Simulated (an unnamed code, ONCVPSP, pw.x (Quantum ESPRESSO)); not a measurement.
**pw.x on diamond B: one setting changed**

Potential: optimised norm-conserving Vanderbilt (ONCV), ONCVPSP 4.0.1.1 (patched build), PBEsol; core [He], reference 2s2 2p0.5; waves: 2s: rc 1.40 bohr, ncon 4, nbas 9, qcut 5.6 1/bohr, 2 projectors, debl 2.6 Ha; 2p: rc 2.10 bohr, ncon 3, nbas 6, qcut 7.4 1/bohr, 1 projector; d scattering state at 0.12 Ha: rc 1.95 bohr, ncon 3, nbas 7, qcut 4.2 1/bohr, 2 projectors, debl 2.7 Ha; local part: polynomial inside 1.20 bohr (lpopt 1, dvloc0 4 Ha); core correction: Teter function, parameters optimised by the program.

The reference run (k-mesh 11³, cutoffs 50/200 Ry, Fermi–Dirac 0.01 Ry, mixing_beta 0.4, conv_thr 1e-9, no spin) gives -2.03 GPa at 8.196 Å³/atom, where all-electron LAPW gives 0.07 GPa. This run, with its own iteration cap, changes input_dft to sla+noc, a wrong or extreme entry chosen on purpose.

```
&control
  calculation='scf', prefix='x', pseudo_dir='./', outdir='./tmp', tstress=.true., disk_io='none'
/
&system
  ibrav=0, nat=2, ntyp=1, ecutwfc=50, ecutrho=200, nbnd=10,
  occupations='smearing', smearing='fd', degauss=0.01, input_dft='sla+noc'
/
&electrons
  conv_thr=1e-09, mixing_beta=0.4, electron_maxstep=70
/
ATOMIC_SPECIES
B 1.0 B.UPF
CELL_PARAMETERS angstrom
  0.00000000 2.01620173 2.01620173
  2.01620173 0.00000000 2.01620173
  2.01620173 2.01620173 0.00000000
ATOMIC_POSITIONS crystal
B 0.0000 0.0000 0.0000
B 0.2500 0.2500 0.2500
K_POINTS automatic
11 11 11 0 0 0
```

```bash
pw.x < B.scf.in > B.scf.out
```

Task: How does the run end?

Result: It converges in 6 iterations; the free energy moves by +6.54 eV/atom and the pressure by +7.34 GPa. The functional is no longer that of the file, so the result is not meaningful.

```
Exchange-correlation= SLA+NOC
     Message from routine setup:
     using ibrav=0 with symmetry is DISCOURAGED, use correct ibrav instead
     lattice parameter (alat)  =       5.3883  a.u.
     unit-cell volume          =     110.6187 (a.u.)^3
     number of electrons       =         6.00
     number of Kohn-Sham states=           10
     kinetic-energy cutoff     =      50.0000  Ry
     charge density cutoff     =     200.0000  Ry
     scf convergence threshold =      1.0E-09
     Exchange-correlation= SLA+NOC
     number of k points=    56  Fermi-Dirac smearing, width (Ry)=  0.0100
     iteration #  1     ecut=    50.00 Ry     beta= 0.40
     total energy              =     -13.52140219 Ry
     estimated scf accuracy    <       0.00593812 Ry
     iteration #  2     ecut=    50.00 Ry     beta= 0.40
     total energy              =     -13.52112203 Ry
     estimated scf accuracy    <       0.00174992 Ry
     iteration #  3     ecut=    50.00 Ry     beta= 0.40
     total energy              =     -13.52121641 Ry
     estimated scf accuracy    <       0.00002465 Ry
     iteration #  4     ecut=    50.00 Ry     beta= 0.40
     total energy              =     -13.52121810 Ry
     estimated scf accuracy    <       0.00000037 Ry
     iteration #  5     ecut=    50.00 Ry     beta= 0.40
     total energy              =     -13.52121815 Ry
     estimated scf accuracy    <       0.00000001 Ry
     iteration #  6     ecut=    50.00 Ry     beta= 0.40
     the Fermi energy is     8.0537 ev
!    total energy              =     -13.52121815 Ry
     estimated scf accuracy    <          3.4E-10 Ry
     smearing contrib. (-TS)   =      -0.00435022 Ry
     The total energy is F=E-TS. E is the sum of the following terms:
     one-electron contribution =       5.46418307 Ry
     hartree contribution      =       0.57383929 Ry
     xc contribution           =      -6.83040117 Ry
     ewald contribution        =     -12.72448912 Ry
     convergence has been achieved in   6 iterations
          total   stress  (Ry/bohr**3)                   (kbar)     P=       53.13
     Message from routine punch:
     Nothing written, as per user request (disk_io='none')
```

The run took about 7.1 s on one core of a shared host (Neoverse-N1, 64 threads, 124 GiB, load 48).

The version of Quantum ESPRESSO was 7.5.
